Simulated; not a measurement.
ScAs (rocksalt structure)

**The experiment.** The Crystallography Open Database holds a cell as deposited of cubic ScAs (space group Fm-3m), temperature not stated (1977): a = 5.464 Å, 20.39 Å³/atom.

The computed numbers are results of PBE, scalar-relativistic (no spin polarisation) in a plane-wave PAW code at 420 eV, Γ-centred 10×10×10 mesh, 0.05 eV Gaussian smearing; PAW files: the program's generated set soft_2.

```yaml
crystal:
  lattice:
    - [0.00000, 2.74183, 2.74183]
    - [2.74183, 0.00000, 2.74183]
    - [2.74183, 2.74183, 0.00000]
  atoms:
    - { symbol: Sc, position: [0.50000, 0.50000, 0.50000] }
    - { symbol: As, position: [0.00000, 0.00000, 0.00000] }
```

The start was a prototype's sites filled with these elements; the Crystallography Open Database holds the compound in this structure.

The cell above was scaled in volume, its shape and atoms being fixed by the lattice's symmetry. Energies are counted from the cell above.

Cell and atoms are those of this level's equilibrium.

| V (Å³/atom) | ΔE (meV/atom) | P from the stress (GPa) |
| --- | --- | --- |
| 19.478 | 18.16 | 5.36 |
| 19.788 | 9.38 | 3.75 |
| 20.200 | 2.29 | 1.78 |
| 20.612 | 0.00 | 0.00 |
| 21.024 | 2.08 | -1.62 |
| 21.437 | 8.13 | -3.09 |
| 22.055 | 23.90 | -5.04 |
| 22.673 | 46.65 | -6.71 |

Question: Do the energies and the pressures agree? Compare −ΔE/ΔV between neighbouring points (1 meV/Å³ = 0.1602 GPa) with the mean of their pressures.

Answer: 
```tsv
interval (Å³/atom)	−ΔE/ΔV (GPa)	mean P (GPa)
19.48 to 19.79	4.5	4.6
19.79 to 20.20	2.8	2.8
20.20 to 20.61	0.9	0.9
20.61 to 21.02	-0.8	-0.8
21.02 to 21.44	-2.4	-2.4
21.44 to 22.05	-4.1	-4.1
22.05 to 22.67	-5.9	-5.9
```
They differ by 0.02 GPa at most.

Question: What do the two routes give for V0, B0 and B0′?

Answer: A third-order Birch–Murnaghan fit of the energies: V0 = 20.61 Å³/atom, B0 = 85 GPa, B0′ = 3.8. A polynomial of P in ln V, with B = −dP/d ln V at P = 0: V0 = 20.61 Å³/atom, B0 = 85 GPa, B0′ = 3.9.

B0·V0 = 84.8 GPa × 20.61 Å³ = 10.91 eV/atom sets the scale: near the minimum ΔE ≈ ½ B0 V0 x², with x = V/V0 − 1, and a pressure of 0.8 GPa squeezes the volume by about 1 %. At the ends of the curve: x = −5.5 % predicts 16.6 meV/atom and the run gives 18.2; x = +10.0 % predicts 54.4 meV/atom and the run gives 46.7. Compression costs more and expansion less than the parabola says, since the crystal stiffens as it shrinks; B0′ measures that.

**Against experiment.** PBE gives 5.484 Å and 20.61 Å³/atom, +1.1 % in volume (+0.4 % in length) from the database's cell. PBE usually overestimates volumes by a few per cent. The run is a metal.

Time and hardware: 8 of the runs behind this (PBE single point; inputs of 2 atoms) took 1 to 9.1 s of wall time each (median 1.1 s), on 2 threads of Arm Neoverse V1. Launch command: `dft run input.yaml --threads 2 --pin off --max-ram 2662MiB --backend cpu --events-out ev --progress --plain --runs-dir out`. The hosts were shared, and the program was a development build.
